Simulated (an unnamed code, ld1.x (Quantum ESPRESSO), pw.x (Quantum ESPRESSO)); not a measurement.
# lead (Pb): does the TM potential hold in the solid?

- Element: lead (Pb)
- Generator: ld1.x (Quantum ESPRESSO) 7.5
- Type: norm-conserving Troullier–Martins (Kleinman–Bylander form)
- Functional: PBE
- Relativity: scalar-relativistic
- Frozen core: [Xe] 4f14
- Valence charge: 14
- Reference configuration: 5d10 6s2 6p2
- Partial waves: 6s (bound): rc 2.10 bohr; 6p (bound): rc 2.30 bohr; 5d (bound): rc 2.10 bohr
- Local potential: all-electron potential smoothed inside 2.05 bohr (lloc = -1)
- Core correction: Bessel-smoothed model core, default radius (core density twice the valence density)

Atomic tests: cutoffs needed: 50 Ry and 80 Ry (the cutoffs (Ry, on a coarse ladder) from which the occupation-weighted sum of valence levels, in a spherical-Bessel basis at the reference potential, stays within 10 and 1 mRy of its value at 400 Ry); ghost test: ghost state, extra bound levels that the all-electron valence spectrum of the same l lacks: s at -9.2 eV; a true bound ghost makes a file unfit for plane-wave use (spherical-Bessel basis up to 400 Ry, 20 bohr box); configuration tests: 2 of 7 tests not solved or not reliable.

Crystal test: sc Pb in pw.x 7.5, no spin, 10³ k-points, Fermi–Dirac smearing 0.01 Ry, cutoffs 100/400 Ry. The lattice is a test structure that the element need not adopt, and mesh and smearing are coarse.

pw.x input:

```
&control
  calculation='scf', prefix='x', pseudo_dir='./', outdir='./tmp', tstress=.true., disk_io='none'
/
&system
  ibrav=0, nat=1, ntyp=1, ecutwfc=100, ecutrho=400, nbnd=15,
  occupations='smearing', smearing='fd', degauss=0.01
/
&electrons
  conv_thr=1e-09, mixing_beta=0.4, electron_maxstep=70
/
ATOMIC_SPECIES
Pb 1.0 Pb.UPF
CELL_PARAMETERS angstrom
  3.25708121 0.00000000 0.00000000
  0.00000000 3.25708121 0.00000000
  0.00000000 0.00000000 3.25708121
ATOMIC_POSITIONS crystal
Pb 0.0000 0.0000 0.0000
K_POINTS automatic
10 10 10 0 0 0
```

```bash
pw.x < Pb.scf.in > Pb.scf.out
```

Question: How does the run end?

Answer: It converges; the pressure is -0.91 GPa against -0.11 GPa from all-electron LAPW. This is a poor potential for the solid. Note: ghost state, extra bound levels that the all-electron valence spectrum of the same l lacks: s at -9.2 eV. A true bound ghost makes a file unfit for plane-wave use. Atomic configuration tests: 2 of 7 tests not solved or not reliable. The logarithmic derivative shows an extra or strongly shifted pseudo pole above the reference energy (s near -0.69 Ry, p near 1.66 Ry). The log shows:

```
     scf convergence threshold =      1.0E-09
     Exchange-correlation= PBE
     number of k points=    56  Fermi-Dirac smearing, width (Ry)=  0.0100
     iteration #  1     ecut=   100.00 Ry     beta= 0.40
     total energy              =    -174.55655117 Ry
     estimated scf accuracy    <       4.14193366 Ry
     iteration #  2     ecut=   100.00 Ry     beta= 0.40
     total energy              =    -176.91345976 Ry
     estimated scf accuracy    <       2.18966542 Ry
     iteration #  3     ecut=   100.00 Ry     beta= 0.40
     total energy              =    -176.74479905 Ry
     estimated scf accuracy    <       0.67057478 Ry
     iteration #  4     ecut=   100.00 Ry     beta= 0.40
     total energy              =    -176.71921898 Ry
     estimated scf accuracy    <       0.21736496 Ry
     [... 22 iterations left out ...]
     iteration # 27     ecut=   100.00 Ry     beta= 0.40
     total energy              =    -176.69765044 Ry
     estimated scf accuracy    <       0.00000103 Ry
     iteration # 28     ecut=   100.00 Ry     beta= 0.40
     total energy              =    -176.69765046 Ry
     estimated scf accuracy    <       0.00000010 Ry
     iteration # 29     ecut=   100.00 Ry     beta= 0.40
     total energy              =    -176.69765047 Ry
     estimated scf accuracy    <       0.00000001 Ry
     iteration # 30     ecut=   100.00 Ry     beta= 0.40
     the Fermi energy is     8.9063 ev
!    total energy              =    -176.69765047 Ry
     estimated scf accuracy    <          1.6E-10 Ry
     smearing contrib. (-TS)   =      -0.00961931 Ry
     The total energy is F=E-TS. E is the sum of the following terms:
     one-electron contribution =     -39.72865405 Ry
     hartree contribution      =      30.34170173 Ry
     xc contribution           =     -76.94996945 Ry
     ewald contribution        =     -90.35110938 Ry
     convergence has been achieved in  30 iterations
          total   stress  (Ry/bohr**3)                   (kbar)     P=       -9.08
     Message from routine punch:
     Nothing written, as per user request (disk_io='none')
```

One of the runs behind this took 2.2 s of wall time on one thread of Arm Neoverse V1. The machine was shared with other jobs, which can slow a run.
